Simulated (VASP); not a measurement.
CaO, 18 atoms in the cell. The cell holds a slab with vacuum, 18 atoms: a = 3.421 Å, b = 3.421 Å, c = 33.352 Å, α = 90.00°, β = 90.00°, γ = 90.00°. The cell was built by a generator and needn't be a form met in nature.

| Property | Result |
| --- | --- |
| Program | VASP 6.6.1 |
| Task | relaxation of the atoms |
| Functional | PBE |
| Potentials or basis | VASP PAW PBE potentials, release 64 (Ca_sv, O) |
| Cutoff | 520 eV |
| k mesh | 8 × 8 × 1 |
| Occupations | gaussian, width 0.03 eV |
| Spin | no spin polarisation |
| Dipole correction | yes |
| Further INCAR settings | ALGO = Fast; EDIFF = 1e-06; IBRION = 2; EDIFFG = -0.01; NSW = 90 |

Potentials or basis: VASP PAW PBE potentials, release 64 (Ca_sv, O).

Command:

```bash
$ cat potpaw_PBE.64/Ca_sv/POTCAR potpaw_PBE.64/O/POTCAR > POTCAR
$ mpirun -np 4 vasp_std > vasp.out
```

Hardware: 4 MPI ranks on Intel(R) Xeon(R) Platinum 8375C CPU @ 2.90GHz (Ice Lake), on a shared host.

Task: Estimate the wall time of this run.

Result: Wall time 25 min on 4 MPI ranks on Intel(R) Xeon(R) Platinum 8375C CPU @ 2.90GHz (Ice Lake), with other jobs on the host, peak memory 0.74 GiB a rank. Counts: scf iterations 115, k points 15, ion steps 13.
